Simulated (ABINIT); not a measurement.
The system is AlCl.

```
Al Cl
1.0
     3.97988    0.00000    0.00000
    -1.98994    3.44668    0.00000
     0.00000    0.00000    6.52858
Al Cl
2 2
Cartesian
  0.0000 2.2978 0.0000
  1.9899 1.1489 3.2643
  0.0000 2.2978 2.5135
  1.9899 1.1489 5.7778
```

The cell was built by a generator and needn't be a form met in nature.

Base run:

* Program: ABINIT 10.8.3 (patched build)
* Functional: PW91
* Potentials or basis: PseudoDojo NC SR PBE v0.4 stringent
* Cutoff: 789 eV
* k mesh: 6 × 6 × 3
* Occupations: fermi-dirac, width 0.05 eV
* Spin: no spin polarisation

Its results: band gap on the k mesh 0.15 eV, direct; pressure 18.7 GPa; largest force 0.231 eV/Å.

Q: The run is repeated on the same cell with these changes: functional from PW91 to LDA; potentials or basis from PseudoDojo NC SR PBE v0.4 stringent to PseudoDojo NC SR LDA v0.4 stringent; cutoff from 789 eV to 653 eV. What comes out?

A: Band gap on the k mesh 0.12 eV, direct; pressure 14.7 GPa; largest force 0.210 eV/Å.

Caveats: an odd mesh through Γ misses points on the zone boundary, where band edges often lie; this build's PW91 may differ from other programs' (some runs); so large a pressure means that the cell lies far from this level's equilibrium, or that cutoff or potentials fall short (some runs); the potentials were made for another functional, which shifts forces and pressure (some runs); the cutoff is short for stress, so the pressure is rough (some runs).

Wall times with 4 atoms in the input: LDA single point, 24 s on one thread of Arm Neoverse V1; PW91 single point, 30 s on one thread of AMD EPYC 7R43 (Zen 3). Launch command: `abinit run.abi > log 2>&1`. Each time covers all that its run computed. The hosts were shared with other jobs, which can slow a run.
